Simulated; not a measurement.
The calculation used DFT PBE, scalar-relativistic, plane waves, PAW. Settings: cutoff 420 eV, Γ-centred meshes spaced at most about 0.3 Å⁻¹, and about 0.25 Å⁻¹ or finer for metals (2π included), Gaussian smearing. No spin polarisation.

Temperature and zero-point effects are left out.

Two forms of Ge2Bi2S were relaxed alike.

A. Space group P-3m1 (No. 164), trigonal, a = 3.942 Å, c = 9.376 Å. Ge has 3 Ge at 2.64 Å, 3 Bi at 3.08 Å and 1 Bi at 3.41 Å; Bi is surrounded by 3 S at 2.99 Å, 3 Ge at 3.08 Å and 1 Ge at 3.41 Å; S has 6 Bi at 2.99 Å.

B. Space group Imm2 (No. 44), orthorhombic, a = 4.346 Å, b = 12.071 Å, c = 6.198 Å. Ge is surrounded by 1 S at 2.29 Å and 3 Bi at 2.81–2.83 Å; Bi has 3 Ge at 2.81–2.83 Å and 1 Bi at 3.34 Å; around S lie 2 Ge at 2.29 Å.

**Question.** Which would you expect to be lower, and how large is the difference?

**Answer.** B is lower, by 78 meV/atom. A has space group P-3m1 (No. 164), 25.2 Å³/atom and no gap on its mesh; B has space group Imm2 (No. 44), 32.5 Å³/atom and no gap. Counting Bi or Ge atoms around S (for each partner element, those within 1.25 times its shortest distance or 1.15 times the sum of covalent radii, where it is the nearest in units of that sum or under 1.3; the shortest distance is added where it exceeds 1.18 times the sum of covalent radii), A has S 6 from 3.0 Å and B has S 2. A holds Ge–Ge nets (shortest 2.64 Å); in B the shortest Ge–Ge distance is 3.72 Å. The lower one is the more open, so pressure narrows the difference. Both come from invented guesses. The lowest form computed isn't among them: it has space group Cmc2_1 (No. 36), 31.6 Å³/atom and lies 11 meV/atom below the best shown.

These runs have no spin–orbit coupling, which can matter for Bi. Cells relaxed within their symmetry can be saddle points. Some structure types and database cells were kept out of the candidates from the start, so a known form may be missing.
